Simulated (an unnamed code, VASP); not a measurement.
**Two plane-wave programs on HfS2**

```
CELL_PARAMETERS angstrom
3.60215 0.00000 0.00000
-1.80108 3.11956 0.00000
0.00000 0.00000 29.84936
ATOMIC_POSITIONS crystal
Hf 0.33333 0.66667 0.30151
S 0.66667 0.33333 0.34983
S 0.00000 0.00000 0.25320
```

The cell was built by a generator and needn't be a form met in nature.

Alike in both runs: functional PBEsol; k mesh 6 × 6 × 1; occupations gaussian, width 0.1 eV; no spin polarisation.

The unnamed code relaxed the structure, and its values are those at the end. VASP's run is a single point on that final structure, the one shown.

|  | VASP | unnamed code |
| --- | --- | --- |
| version | VASP 6.6.1 | unnamed code |
| potentials or method | VASP PAW PBE potentials, release 64 (Hf_pv, S) | scalar-relativistic, plane waves, PAW |
| plane-wave cutoff (eV) | 520 | 420 |
| valence electrons in the cell | 22 | 38 |

```tsv
	VASP	unnamed code	unnamed code less VASP
gap on the k mesh at the Fermi level (eV)	1.14	1.12	-0.020
least direct gap on the mesh (eV)	1.98	1.96	-0.027
rms of the force components (eV/Å)	0.023	0.002	-0.0209
```

The two sets of potentials don't hold the same shells in valence. The unnamed code warned: «slab_cell_height_set».

Caveats: the PAW data sets were made with another functional, which shifts forces and pressure a little (VASP); spin-orbit coupling is left out, which moves the levels of the heavy elements. As with any semilocal functional, this PBEsol gap is likely too small.

How long it took:

|  | unnamed code | VASP |
| --- | --- | --- |
| wall time | 11 s | not given |
| run on | 4 threads | 1 core |
| processor | Intel Xeon Platinum 8124M (Skylake/Cascade Lake) | Intel Xeon Platinum 8259CL (Skylake/Cascade Lake) |
| launch command | `dft run input.yaml --threads 4 --pin off --max-ram 9216MiB --backend cpu --events-out ev --progress --plain --runs-dir out` | `mpirun -np 1 vasp_std > vasp.out` |

Each run was timed once on a shared host, so it is rough. The unnamed code's time covers its whole relaxation, of 6 steps. The unnamed code was a development build.
